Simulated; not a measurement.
Level: LDA, no spin polarisation; 420 eV; 8×8×6 Γ-centred mesh; methfessel-paxton occupations (width 0.0212 eV); the program, fixed geometry.

Computed maps in the lattice plane spanned by a (left to right, 3.67 Å, 11 points from zero) and b (bottom to top, 3.67 Å, 11 points from zero), 120° apart, at height 0.500 along c. The fields are smooth PAW ones with compensation charges, not the true ones near nuclei.

Valence density. Digits on a logarithmic scale: 0 up to 0.03 e/Å³, each further digit a factor of 1.6, 9 from 1.3 e/Å³ up:
```
44567776544
45666666544
56653566555
67633676666
77656777667
77667776567
66666763367
55556653566
44456666665
44456777654
44456776544
```

ELF. Ten even steps from '0' (0.18) to '9' (0.85):
```
01478887410
24542245421
57401047544
88211288757
98202898448
98448982028
87578821128
54457401047
21245422454
00147888741
00258998520
```

Problem. The cell is HfSi$_{2}$. Which atoms lie within 0.2 Å of this plane, and where (fractions of a and b)?

Solution. Si at (0.33, 0.67), Si at (0.67, 0.33). The whole cell:
```yaml
crystal:
  lattice:
    - [3.67392, 0.00000, 0.00000]
    - [-1.83696, 3.18171, 0.00000]
    - [0.00000, 0.00000, 4.07174]
  atoms:
    - { symbol: Hf, position: [0.00000, 0.00000, 0.00000] }
    - { symbol: Si, position: [0.33330, 0.66670, 0.50000] }
    - { symbol: Si, position: [0.66660, 0.33330, 0.50000] }
```

Origin: a known structure type with other elements, at an estimated volume, so it need not be a known compound.

Time and hardware: the run behind this (3 atoms in its input) took 17 s of wall time on one thread (processor not recorded). The program was a development build.
